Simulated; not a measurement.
# CuO (P6_3/mmc): settings compared, part 2 of 2

Earlier steps stand in the parts before.

## (3) Relaxation of cell and atoms, PBEsol

Input file input.yaml:

```yaml
crystal:
  lattice:
    - [3.1795331, 0.0, 0.0]
    - [-1.58976655, 2.75355644, 0.0]
    - [0.0, 0.0, 4.43149073]
  atoms:
    - { symbol: Cu, position: [0.0, 0.0, 0.0] }
    - { symbol: Cu, position: [0.0, 0.0, 0.5] }
    - { symbol: O, position: [0.3333333333, 0.6666666667, 0.25] }
    - { symbol: O, position: [0.6666666667, 0.3333333333, 0.75] }
kpoints:
  mp_grid: { grid: [8, 8, 5] }
scf:
  occupations: { method: fermi_dirac, width: 0.05 }
hamiltonian:
  xc: pbesol
  pseudopotentials: { kind: all_electron, lapw: { basis_error: 0.002 } }
output:
  forces: true
  stress: true
relax:
  f_tol: 0.005
  max_steps: 60
  cell: {}
```

Potentials or basis: all-electron LAPW, scalar-relativistic.

Started as:

```sh
$ dft run input.yaml --threads 2 --pin off --max-ram 6144MiB --backend cpu --events-out ev --progress --plain --runs-dir out
```

Log:

```text
Warning: RAYON_NUM_THREADS=2 ignored (pool sized by the plan → 2); use --threads N
The last accepted step is kept in <dir> (removed where the run ends without a failure and the disk answers)
LAPW: plane waves up to 10.358 Å⁻¹, error target 2.0e-3 eV per atom; small_component_spin mean_spin; O in spheres of 1.005 Å, 8 of its electrons in bands, Dirac shells []; Cu in spheres of 1.075 Å, 19 of its electrons in bands, Dirac shells [] (how accurate: hamiltonian.pseudopotentials.lapw.basis_error, Limitations)
Engine: dft, aarch64-unknown-linux-gnu
Pseudopotentials: kind: all_electron
Pseudopotential: Cu, LAPW, valence charge 19, lapw/all_electron/scalar/gaussian/Cu, Koelling and Harmon's equation, gaussian nucleus
Pseudopotential: O, LAPW, valence charge 8, lapw/all_electron/scalar/gaussian/O, Koelling and Harmon's equation, gaussian nucleus
Functional definition: PBEsol
  exchange = pbesol_x
  correlation = pbesol_c
Crystal: 4 atoms, lattice volume = 38.798 Å³
Basis set: ecut = 408.7386655679425 eV, 723 PW (Γ), exchange–correlation at level 2
Bands: 33, of which v1, the nominal top of the filled ones, is band 27 counted from 1 (26 counted from 0)
Symmetry: 24 space group operations
Space group: P63/mmc (ITA 194), of the structure as read, at distance tolerance 3.4e-5 Å
k-points: 30 of 320
Non-local potential: Cu, projectors of the file, none
Non-local potential: O, projectors of the file, none
Initial density: superposition of atomic densities (chi_scale 0.1, normalization cell, long waves kept (reshape's long-wave potential 0.00 eV rms))
Initial wavefunctions: plane waves of lowest kinetic energy (no species holds an atomic orbital)
Functional: x = pbesol(κ = 0.804, μ = 0.12345679012345678), c = pbesol(β = 0.046)
[... 108 lines left out ...]
SCF converged after 2 iterations
Free energy (F): -94075.899752 eV
Harris-Foulkes:  -94075.899752 eV  (|F-HF|=4.34e-8)
Internal energy: -94075.869075 eV  (E = F + TS)
E sigma→0 (E₀):  -94075.884413 eV
Entropy (-TS):   -0.030677 eV (-7.669 meV/atom)
Fermi energy:    13.573520 eV
--- Per-component energies (eV) ---
  E_band       = -2740.642621
  E_kinetic    = 95603.789089
  E_xc         = -4056.420991
  E_electrostatic = -185623.237172  (all electrons and nuclei)
  E_smearing   = -0.030677  (= −TS)
  E_closure    = 0.000000  (closes the sum)
  E_atoms      = -94055.158867  (free atoms, spherical and without spin; not in F)
  Σ components = -94075.899752   (vs F -94075.899752, Δ=0.00e0)
  Basis errors (estimates in eV, not in F): energy 4.8e-4 per atom: plane waves 3.8e-4 (2.1e-4 summed), levels above the bands 5.9e-93, relativity 3.1e-8, radial functions 9.0e-5, core shells 1.1e-8; eigenvalues (radial functions only) 1.2e-6; not estimated: angular momenta, meshes, grids; target (lapw.basis_error) 2.0e-3; muffin-tin radii O 0.988 Å, Cu 1.057 Å
--- Forces (eV/Å), atoms counted from 1 ---
  atom   1  Cu    -0.00000000     0.00000000     0.00000000
  atom   2  Cu    -0.00000000    -0.00000000     0.00000000
  atom   3  O      0.00000000    -0.00000000     0.00000000
  atom   4  O     -0.00000000     0.00000000    -0.00000000
  max |Σ_I F_I| component: 9.25e-18 eV/Å
--- Stress (GPa, compression-positive) ---
       -0.001157       0.000000      -0.000000
       -0.000000      -0.001157       0.000000
       -0.000000       0.000000       0.002420
  P = ⅓ Tr σ = 0.0000 GPa (0.000 kbar)
--- Relaxed structure (7 steps of the walk, 7 accepted, 2 SCFs on fresh bases) ---
  F+E_penalty+E_count = -94075.89975193 eV   max|allowed force component| = 2.313e-17 eV/Å   (the final SCF, on the basis selected at the relaxed cell)
  cell:  # Å, volume = 36.8917 Å³
    - [2.9110429659460704, 9.044226871221741e-33, 2.261056717805436e-34]
    - [-1.4555214829730352, 2.521037160017295, -6.08359677031526e-35]
    - [3.151359512215355e-34, 8.403625365907613e-35, 5.026904461120735]
  atoms:
    - { symbol: Cu, position: [1.464929958629613e-33, 3.0850669060261357e-36, 6.066304496231039e-35] }
    - { symbol: Cu, position: [1.4832496275548642e-33, -8.071263602851004e-36, 0.5] }
    - { symbol: O, position: [0.33333333333333337, 0.6666666666666667, 0.25] }
    - { symbol: O, position: [0.6666666666666667, 0.33333333333333337, 0.75] }
```

It took 56 s on 2 threads of Arm Neoverse V1, shared host; peak memory 0.41 GiB.

What came out:

```yaml
Free_energy: -94075.8998 eV
Relaxed_volume: 9.22 Å³/atom
Relaxed_cell: a = 2.911 Å, b = 2.911 Å, c = 5.027 Å, α = 90.00°, β = 90.00°, γ = 120.00°
Space_group_after_relaxing_to_0.05_Å: P6_3/mmc (No. 194)
Energy_gained_by_relaxing: 181.6 meV/atom
Ionic_steps: 9
Pressure_after_relaxing: 0.0 GPa
```

The path:
| step | energy change (eV) | largest force (eV/Å) | volume (Å³) |
| --- | --- | --- | --- |
| 1 | 0.0000 | 0.0000 | 38.80 |
| 2 | -0.4603 | 0.0000 | 37.69 |
| 3 | -0.6835 | 0.0000 | 36.67 |
| 4 | -0.7159 | 0.0000 | 37.64 |
| 5 | -0.7247 | 0.0000 | 36.84 |
| 6 | -0.7248 | 0.0000 | 36.90 |
| 7 | -0.7264 | 0.0000 | 36.90 |
| 8 | -0.7264 | 0.0000 | 36.89 |
| 9 | -0.7264 | 0.0000 | 36.89 |

Final structure:
```
CELL_PARAMETERS angstrom
2.91104 0.00000 0.00000
-1.45552 2.52104 0.00000
0.00000 0.00000 5.02690
ATOMIC_POSITIONS crystal
Cu 0.00000 0.00000 0.00000
Cu 0.00000 0.00000 0.50000
O 0.33333 0.66667 0.25000
O 0.66667 0.33333 0.75000
```

Caveat: the k mesh is thin for a metal, which can move the energy by tens of meV per atom; the run has no spin polarisation.

## (4) Relaxation of cell and atoms, LDA

input.yaml, as its differences from that of step 3:

```diff
@@ -15,3 +15,3 @@
 hamiltonian:
-  xc: pbesol
+  xc: lda
   pseudopotentials: { kind: all_electron, lapw: { basis_error: 0.002 } }
```

Started as:

```sh
$ dft run input.yaml --threads 2 --pin off --max-ram 6144MiB --backend cpu --events-out ev --progress --plain --runs-dir out
```

It took 53 s on 2 threads of Arm Neoverse V1, shared host; peak memory 0.41 GiB.

Results (log left out):

- Free energy: -93998.9507 eV
- Relaxed volume: 8.89 Å³/atom
- Relaxed cell: a = 2.877 Å, b = 2.877 Å, c = 4.960 Å, α = 90.00°, β = 90.00°, γ = 120.00°
- Space group after relaxing (to 0.05 Å): P6_3/mmc (No. 194)
- Energy gained by relaxing: 198.1 meV/atom
- Ionic steps: 9
- Pressure after relaxing: 0.0 GPa

The path:
| step | energy change (eV) | largest force (eV/Å) | volume (Å³) |
| --- | --- | --- | --- |
| 1 | 0.0000 | 0.0000 | 38.80 |
| 2 | -0.5251 | 0.0000 | 36.96 |
| 3 | -0.7662 | 0.0000 | 35.14 |
| 4 | -0.7887 | 0.0000 | 35.90 |
| 5 | -0.7907 | 0.0000 | 35.56 |
| 6 | -0.7908 | 0.0000 | 35.57 |
| 7 | -0.7924 | 0.0000 | 35.57 |
| 8 | -0.7924 | 0.0000 | 35.56 |
| 9 | -0.7924 | 0.0000 | 35.56 |

Final structure:
```
Cu O
1.0
     2.87735    0.00000    0.00000
    -1.43868    2.49186    0.00000
     0.00000    0.00000    4.96021
Cu O
2 2
Direct
  0.00000 0.00000 0.00000
  0.00000 0.00000 0.50000
  0.33333 0.66667 0.25000
  0.66667 0.33333 0.75000
```

Caveat: the k mesh is thin for a metal, which can move the energy by tens of meV per atom; the run has no spin polarisation.

## (5) Overview

```csv
level,pressure (GPa),relaxed volume (Å³/atom)
PBE,0.0,9.69
PBEsol,0.0,9.22
LDA,0.0,8.89
```

Alike in all rows: task relaxation of cell and atoms; potentials or basis all-electron LAPW, scalar-relativistic; no spin polarisation; cell relaxed; k mesh 8 × 8 × 5; smearing fermi-dirac 0.05 eV; basis error allowed 0.002 eV/atom.

Caveats: the k mesh is thin for a metal, which can move the energy by tens of meV per atom; the run has no spin polarisation.

Compare energies only between runs with the same functional and basis.
